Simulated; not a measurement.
Level of theory: DFT PBE, scalar-relativistic, plane waves, PAW. Settings: cutoff 420 eV, Γ-centred meshes spaced at most about 0.3 Å⁻¹, and about 0.25 Å⁻¹ or finer for metals (2π included), Gaussian smearing. No spin polarisation.

All energies are static (0 K, no zero-point motion).

Two forms of Al4B3P were relaxed alike.

1.

```
Al B P
1.0
     3.10274    0.00000    0.00000
    -1.55137    2.68705    0.00000
     0.00000    0.00000   11.65724
Al B P
4 3 1
Direct
  0.00000 0.00000 0.27414
  0.66667 0.33333 0.49207
  0.00000 0.00000 0.98263
  0.33333 0.66667 0.79967
  0.33333 0.66667 0.38464
  0.33333 0.66667 0.11538
  0.66667 0.33333 0.11887
  0.00000 0.00000 0.65161
```

2.

```
Al B P
1.0
     3.03919    0.00000    0.00000
    -1.51959    2.63201    0.00000
     0.00000    0.00000   23.82287
Al B P
8 6 2
Direct
  0.66667 0.33333 0.36032
  0.00000 0.00000 0.79239
  0.00000 0.00000 0.20761
  0.00000 0.00000 0.93064
  0.00000 0.00000 0.06936
  0.33333 0.66667 0.63968
  0.33333 0.66667 0.45358
  0.66667 0.33333 0.54642
  0.66667 0.33333 0.86303
  0.33333 0.66667 0.86045
  0.33333 0.66667 0.13697
  0.66667 0.33333 0.13956
  0.33333 0.66667 0.99934
  0.66667 0.33333 0.00066
  0.33333 0.66667 0.28180
  0.66667 0.33333 0.71820
```

Question: Which form is favoured at zero pressure, and by what margin per atom?

Answer: Cell 2 is lower, by 104 meV/atom. Cell 1 has space group P3m1 (No. 156), 12.1 Å³/atom and no gap on its mesh; cell 2 has space group P-3m1 (No. 164), 11.9 Å³/atom and no gap. Counting B or P atoms around Al (for each partner element, those within 1.25 times its shortest distance or 1.15 times the sum of covalent radii, where it is the nearest in units of that sum or under 1.3; a plus sign parts groups by distance over the sum of covalent radii; the shortest distance is added where it exceeds 1.18 times the sum of covalent radii; a slash parts the counts of unlike sites), cell 1 has Al 3/6/3+6 and cell 2 has Al 3/1+6 from 4.1 Å/9/12. Cell 1 and cell 2 both hold B–B nets. In cell 1, Al on its first site is surrounded by 3 B at 2.21 Å and 6 B at 2.55–2.58 Å; around B on its first site lie 6 Al at 2.19–2.21 Å; P is surrounded by 6 Al at 2.49–2.58 Å; 5 more sites not described. In cell 2, Al on its first site is surrounded by 3 P at 2.56 Å, 3 Al at 2.83 Å and 6 Al at 3.04 Å; B on its first site is surrounded by 3 B at 1.76 Å and 6 Al at 2.38–2.43 Å; P has 6 Al at 2.49–2.56 Å; 5 more sites not described. Both come from invented guesses.

Cells relaxed within their symmetry can be saddle points.
